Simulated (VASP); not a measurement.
Write the native input for VASP 6.6.1 that does the following.

```
Task                   : single point
Functional             : PBE
Potentials or basis    : VASP PAW PBE potentials, release 64 (Cs_sv, H)
Cutoff                 : 520 eV
k mesh                 : 6 × 6 × 6
Occupations            : gaussian, width 0.001 eV
Spin                   : no spin polarisation
Dipole correction      : no
Further INCAR settings : ALGO = Fast; EDIFF = 1e-06; NBANDS = 12
```

The structure of CsH lies in POSCAR:

```
CsH
1.0
    0.0000000000      3.1892664411      3.1892664411
    3.1892664411      0.0000000000      3.1892664411
    3.1892664411      3.1892664411      0.0000000000
Cs H
1 1
Direct
    0.0000000000      0.0000000000      0.0000000000
    0.5000000000      0.5000000000      0.5000000000
```

The cell was built by a generator and needn't be a form met in nature.

The input as run:

INCAR

```
SYSTEM = CsH
ALGO     = Fast           ! electronic algorithm
EDIFF    = 1E-6           ! SCF threshold, eV
ENCUT    = 520            ! plane-wave cutoff, eV
GGA      = PE             ! functional
ISIF     = 2              ! what is computed and relaxed
ISMEAR   = 0              ! smearing method
LASPH    = .TRUE.         ! aspherical terms in the spheres
LCHARG   = .FALSE.        ! write CHGCAR
LREAL    = .FALSE.        ! projectors in reciprocal space
LWAVE    = .FALSE.        ! write WAVECAR
NBANDS   = 12             ! bands
NELM     = 60             ! most SCF steps
PREC     = Accurate       ! precision mode
SIGMA    = 0.001          ! smearing width, eV
```

KPOINTS

```
k-points
0
G
  6 6 6
  0 0 0
```

Potentials or basis: VASP PAW PBE potentials, release 64 (Cs_sv, H).

Command:

```bash
$ cat potpaw_PBE.64/Cs_sv/POTCAR potpaw_PBE.64/H/POTCAR > POTCAR
$ mpirun -np 1 vasp_std > vasp.out
```

Results of the run:

| Quantity | Value |
| --- | --- |
| Pressure | 0.3 GPa |
| Band gap on the k mesh | 2.31 eV, direct |

Caveat: spin-orbit coupling is left out, which moves the levels of the heavy elements.

Run time: 29 s on 1 thread of Intel(R) Xeon(R) Platinum 8375C CPU @ 2.90GHz (Ice Lake) (shared host), peak memory 0.19 GiB.
